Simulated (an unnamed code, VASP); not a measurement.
# BaCeSe3 in two plane-wave programs

Aim: how closely do two programs agree when they are given the same cell, functional and k mesh? The cell is generated by rule, not measured, and may not be a known phase. The two relaxations start from unlike cells of this crystal (the structure described is the unnamed code's start), so only their ends are compared.

Program: the unnamed code. Level of theory: plane waves, with VASP 6.6.1 beside it; PBEsol. Results are calculated unless marked as measured.

The structure was built from a prototype and need not be the compound's stable phase.

## (1) The starting structure

The structure is trigonal, space group R-3c (No. 167). The conventional cell has a = 7.726 Å, b = 7.726 Å, c = 18.925 Å, α = 90.00°, β = 90.00°, γ = 120.00°. Nearest to Ba lie 9 Se at 3.26 to 3.91 Å. Ce has 6 Se at 2.80 Å nearest. Nearest to Se lie 2 Ce at 2.80 Å and 3 Ba at 3.26 to 3.91 Å. Farther neighbours and most contacts between anions are not listed.

## (2) VASP: relaxation of cell and atoms, PBEsol

The relaxed volume is the usual yardstick between codes: in a stiff, nearly cubic crystal its relative difference is about their pressure difference at one cell divided by the bulk modulus.

Lines of VASP's logs that name or quote its potential files are left out.

Contents of INCAR:

```
SYSTEM = BaCeSe3
PREC = Accurate
ENCUT = 500
EDIFF = 1E-07
NELM = 200
ISMEAR = 0
SIGMA = 0.01
LREAL = .FALSE.
ALGO = Normal
GGA = PS
NBANDS = 50
LASPH = .TRUE.
LORBIT = 11
LWAVE = .FALSE.
LCHARG = .FALSE.
ISIF = 3
IBRION = 2
NSW = 80
EDIFFG = -0.005
GGA_COMPAT = .FALSE.
NELMIN = 4
EFERMI = MIDGAP
LMAXMIX = 6
KPAR = 2
```

Contents of POSCAR:

```
BaCeSe3
1.0
    5.5039459159      5.5039459159      0.0000000000
    5.5039459159      0.0000000000      5.5039459159
    5.3015563301      0.2023895858     -5.3015563301
Ba Ce Se
2 2 6
Direct
    0.0000000000      0.0000000000      0.0000000000
    0.0000000000      0.5000000000      0.5000000000
    0.5000000000      0.2500000000      0.7500000000
    0.5000000000      0.7500000000      0.2500000000
    0.4152717069      0.0000000000      0.0000000000
    0.5847282931      0.5000000000      0.5000000000
    0.0000000000      0.5847282931      0.0000000000
    0.0000000000      0.9152717069      0.5000000000
    0.4152717069      0.0847282931      0.5000000000
    0.5847282931      0.4152717069      0.0000000000
```

Contents of KPOINTS:

```
Automatic mesh
0
Gamma
6 6 6
0 0 0
```

The projector-augmented-wave data sets are Ba_sv, Ce and Se (PBE family, release 64).

Run with:

```bash
mpirun -np 2 vasp_std
```

Numbers of over 12 decimals in the logs are rounded to 6 here.

What it wrote:

```text
[banner, memory and clock lines left out]
running    2 mpi-ranks, on    1 nodes
 distrk:  each k-point on    1 cores,    2 groups
 distr:  one band on    1 cores,    1 groups

 POSCAR found type information on POSCAR BaCeSe
 POSCAR found :  3 types and      10 ions
|                                                                             |
|               ----> ADVICE to this user running VASP <----                  |
|                                                                             |
|     You enforced a specific xc type in the INCAR file but a different       |
|     [... a line on the potential file left out ...]
|     I HOPE YOU KNOW WHAT YOU ARE DOING!                                     |
|                                                                             |

 LDA part: xc-table for (Slater+PW92), standard interpolation
 POSCAR, INCAR and KPOINTS ok, starting setup
 FFT: planning ... GRIDC
 FFT: planning ... GRID_SOFT
 FFT: planning ... GRID
 WAVECAR not read
 entering main loop
       N       E                     dE             d eps       ncg     rms          rms(c)
DAV:   1     0.818711034961E+03    0.81871E+03   -0.30792E+04  3200   0.149E+03
DAV:   2     0.125606072449E+03   -0.69310E+03   -0.64542E+03  4054   0.339E+02
DAV:   3    -0.430993424855E+02   -0.16871E+03   -0.16117E+03  3890   0.160E+02
DAV:   4    -0.589412233752E+02   -0.15842E+02   -0.15650E+02  4522   0.480E+01
DAV:   5    -0.598039325777E+02   -0.86271E+00   -0.86179E+00  5782   0.120E+01    0.217E+01
DAV:   6    -0.667653628627E+02   -0.69614E+01   -0.65085E+01  4722   0.261E+01    0.509E+01
DAV:   7    -0.587495807217E+02    0.80158E+01   -0.16905E+02  4808   0.628E+01    0.143E+01
DAV:   8    -0.596614699801E+02   -0.91189E+00   -0.88533E+00  5104   0.113E+01    0.863E+00
DAV:   9    -0.592087524014E+02    0.45272E+00   -0.84030E-01  4856   0.352E+00    0.692E+00
DAV:  10    -0.585012968468E+02    0.70746E+00   -0.73166E-01  4888   0.383E+00    0.528E+00
DAV:  11    -0.582335227143E+02    0.26777E+00   -0.24250E-01  5488   0.221E+00    0.415E+00
DAV:  12    -0.582253437587E+02    0.81790E-02   -0.18573E-02  5680   0.478E-01    0.409E+00
DAV:  13    -0.582110955074E+02    0.14248E-01   -0.28622E-03  5496   0.192E-01    0.400E+00
DAV:  14    -0.582720648748E+02   -0.60969E-01   -0.12745E-02  4720   0.573E-01    0.428E+00
[...]
DAV:  25    -0.578456261360E+02    0.29469E-04   -0.68401E-05  4824   0.404E-02    0.857E-02
DAV:  26    -0.578456151418E+02    0.10994E-04   -0.23445E-05  4440   0.255E-02    0.379E-02
DAV:  27    -0.578456279209E+02   -0.12779E-04   -0.54625E-05  4664   0.341E-02    0.375E-02
DAV:  28    -0.578456157444E+02    0.12177E-04   -0.22542E-05  4640   0.228E-02    0.192E-02
DAV:  29    -0.578456111037E+02    0.46407E-05   -0.12990E-05  4848   0.155E-02    0.839E-03
DAV:  30    -0.578456107293E+02    0.37442E-06   -0.12560E-06  4608   0.498E-03    0.466E-03
DAV:  31    -0.578456105200E+02    0.20928E-06   -0.16144E-06  3824   0.571E-03    0.162E-03
DAV:  32    -0.578456104667E+02    0.53255E-07   -0.71553E-08  2368   0.189E-03
   1 F= -.57845610E+02 E0= -.57845610E+02  d E =-.578456E+02
 curvature:   0.00 expect dE= 0.000E+00 dE for cont linesearch  0.000E+00
 trial: gam= 0.00000 g(F)=  0.250E-06 g(S)=  0.872E-04 ort = 0.000E+00 (trialstep = 0.100E+01)
 search vector abs. value=  0.875E-04
 bond charge predicted
       N       E                     dE             d eps       ncg     rms          rms(c)
DAV:   1    -0.578458293954E+02   -0.21888E-03   -0.84476E-03  3768   0.735E-01    0.121E-01
DAV:   2    -0.578461775477E+02   -0.34815E-03   -0.60200E-03  4124   0.427E-01    0.217E-01
DAV:   3    -0.578457274942E+02    0.45005E-03   -0.43930E-03  4396   0.302E-01    0.587E-02
DAV:   4    -0.578456755860E+02    0.51908E-04   -0.32181E-04  4580   0.920E-02    0.184E-02
DAV:   5    -0.578456758121E+02   -0.22608E-06   -0.13637E-05  4432   0.189E-02    0.702E-03
DAV:   6    -0.578456757502E+02    0.61940E-07   -0.35814E-06  5294   0.920E-03    0.388E-03
DAV:   7    -0.578456761293E+02   -0.37914E-06   -0.59887E-07  4136   0.331E-03    0.917E-04
DAV:   8    -0.578456762030E+02   -0.73678E-07   -0.67360E-08  2136   0.163E-03
   2 F= -.57845676E+02 E0= -.57845676E+02  d E =-.657362E-04
 trial-energy change:   -0.000066  1 .order   -0.000067   -0.000087   -0.000047
 step:   2.1620(harm=  2.1620)  dis= 0.00007  next Energy=   -57.845705 (dE=-0.946E-04)
 reached required accuracy - stopping structural energy minimisation
```

From OUTCAR (step 2):

```text
ion  position               nearest neighbor table
   1  0.000  0.000  0.000-   5 3.23   7 3.23  10 3.23
   2  0.000  0.500  0.500-   6 3.23   8 3.23   9 3.23
   3  0.500  0.250  0.750-   5 2.78   6 2.78   8 2.78   9 2.78  10 2.78   7 2.78
   4  0.500  0.750  0.250-   5 2.78   6 2.78   7 2.78   9 2.78  10 2.78   8 2.78
   5  0.415  0.000  0.000-   3 2.78   4 2.78   1 3.23
   6  0.585  0.500  0.500-   3 2.78   4 2.78   2 3.23
   7  0.000  0.585  0.000-   3 2.78   4 2.78   1 3.23
   8  0.000  0.915  0.500-   4 2.78   3 2.78   2 3.23
   9  0.415  0.085  0.500-   3 2.78   4 2.78   2 3.23
  10  0.585  0.415  0.000-   3 2.78   4 2.78   1 3.23

  LATTYP: Found a trigonal (rhomboedric) cell.
 ALAT       =     7.5002640345
 COS(alpha) =     0.4614882165

 Subroutine GETGRP returns: Found 12 space group operations
 (whereof  6 operations were pure point group operations)

The static configuration has the point symmetry D_3 .
 The point group associated with its full space group is D_3d.

 Found     32 irreducible k-points:

   k-points           NKPTS =     32   k-points in BZ     NKDIM =     32   number of bands    NBANDS=     50

   dimension x,y,z NGX =    60 NGY =   60 NGZ =   56
   dimension x,y,z NGXF=   120 NGYF=  120 NGZF=  112

   ENCUT  =  500.0 eV  36.75 Ry    6.06 a.u.  14.19 14.19 13.67*2*pi/ulx,y,z

   NELECT =      80.0000    total number of electrons

 k-points in reciprocal lattice and weights: Automatic mesh
   0.00000000  0.00000000  0.00000000       0.005
   0.16666667  0.00000000 -0.00000000       0.028
   0.33333333  0.00000000 -0.00000000       0.028
   0.50000000  0.00000000 -0.00000000       0.014
   0.00000000  0.16666667  0.00000000       0.028
   0.33333333  0.16666667 -0.00000000       0.056
   0.50000000  0.16666667  0.00000000       0.056
   0.00000000  0.33333333 -0.00000000       0.028
   0.16666667  0.33333333 -0.00000000       0.028
[...]
-0.16666667  0.16666667  0.33333333       0.028
   0.00000000  0.00000000  0.50000000       0.005

 average (electrostatic) potential at core
       1 -36.5987       2 -36.5987       3 -80.8484       4 -80.8484       5 -54.1540
       6 -54.1540       7 -54.1540       8 -54.1540       9 -54.1540      10 -54.1540

 E-fermi :   2.9441

 k-point     1 :       0.0000    0.0000    0.0000
  band No.  band energies     occupation
    ...
     36       2.0432      2.00000
     37       2.0432      2.00000
     38       2.1472      2.00000
     39       2.1472      2.00000
     40       2.1891      2.00000
     41       3.4148      0.00000
     42       3.4531      0.00000
     43       3.4531      0.00000
     44       3.4591      0.00000
     45       3.4735      0.00000
    ...

 k-point     2 :       0.1667    0.0000   -0.0000
  band No.  band energies     occupation
    ...
     36       1.9669      2.00000
     37       2.1124      2.00000
     38       2.1407      2.00000
     39       2.1518      2.00000
     40       2.2484      2.00000
     41       3.4212      0.00000
     42       3.4531      0.00000
     43       3.4552      0.00000
     44       3.4709      0.00000
     45       3.4986      0.00000
    ...

 k-point     3 :       0.3333    0.0000   -0.0000
  band No.  band energies     occupation
    ...
     36       1.7590      2.00000
     37       1.7760      2.00000
     38       2.0058      2.00000
     39       2.1239      2.00000
     40       2.4035      2.00000
     41       3.4340      0.00000
     42       3.4410      0.00000
     43       3.4573      0.00000
     44       3.4783      0.00000
     45       3.4978      0.00000
    ...

  Total        0.0114673      0.0114673      0.0114673      0.0356579     -0.0356579      0.0356579
  in kB        0.0583375      0.0583375      0.0583375      0.1814028     -0.1814028      0.1814028
  external PRESSURE =       0.0583375 kB  Pullay stress =       0.0000000 kB

  energy-cutoff  :      500.00
  volume of cell :      314.94
      direct lattice vectors                 reciprocal lattice vectors
     5.504486470  5.504486470 -0.000000000    -0.003582090  0.185252080  0.003582090
     5.504486470  0.000000000  5.504486470     0.092626040 -0.092626040  0.089043950
     5.299539474  0.204946996 -5.299539474     0.096208130 -0.096208130 -0.096208130

 POSITION                                       TOTAL-FORCE (eV/Angst)
 -----------------------------------------------------------------------------------
     16.30851      5.70943      0.20495        -0.000000      0.000000     -0.000000
     10.90650      5.60696      0.10247        -0.000000      0.000000     -0.000000
      8.10302      2.90595     -2.59853        -0.000000      0.000000      0.000000
      8.20549      2.80348      2.80348        -0.000000      0.000000     -0.000000
      7.79038      2.28589      5.50449        -0.000418     -0.000418      0.000000
      8.62061      3.32107      0.10247         0.000418      0.000418     -0.000000
      8.72308      5.50449      3.21860         0.000418      0.000000      0.000418
     13.19239      5.60696      2.38836        -0.000418      0.000000     -0.000418
      5.40201      2.38836     -2.18342         0.000000     -0.000418      0.000418
      5.50449      3.21860      2.28589        -0.000000      0.000418     -0.000418
 -----------------------------------------------------------------------------------
    total drift:                               -0.000000      0.000000      0.000000

  FREE ENERGIE OF THE ION-ELECTRON SYSTEM (eV)
  ---------------------------------------------------
  free  energy   TOTEN  =       -57.8456762030 eV

  energy  without entropy=      -57.8456762030  energy(sigma->0) =      -57.84567620

 reached required accuracy - stopping structural energy minimisation

 total charge
# of ion       s       p       d       f       tot
--------------------------------------------------
    1        1.994   5.591   0.238   0.000   7.823
    2        1.994   5.591   0.238   0.000   7.823
    3        2.034   5.721   0.899   1.011   9.665
    4        2.034   5.721   0.899   1.011   9.665
    5        1.454   2.421   0.012   0.000   3.886
    6        1.454   2.421   0.012   0.000   3.886
    7        1.454   2.421   0.012   0.000   3.886
    8        1.454   2.421   0.012   0.000   3.886
    9        1.454   2.421   0.012   0.000   3.886
   10        1.454   2.421   0.012   0.000   3.886
--------------------------------------------------
tot         16.782  37.148   2.343   2.022  58.294

[... 3 further parts left out ...]
```

This run has no spin polarisation, so a moment on Ce, if there is one, isn't seen. Without U or exact exchange, f electrons of an open shell come out too delocalised.

(Continued in part 2 of 2.)

[Lines on the potential files, build, host, timing and source positions are cut from VASP's logs without a mark.]

[Logs are printed without paths, hosts, clocks, repeated set-up lines and the standing remarks that a program may print on its own settings, such as how far it seeks lower states.]

[Hosts, paths, dates, database ids (printed as entryN), source tags and the programs' standing remarks are cut or masked in the printed files.]

[VASP runs that did not converge can be left out without a line of their own.]
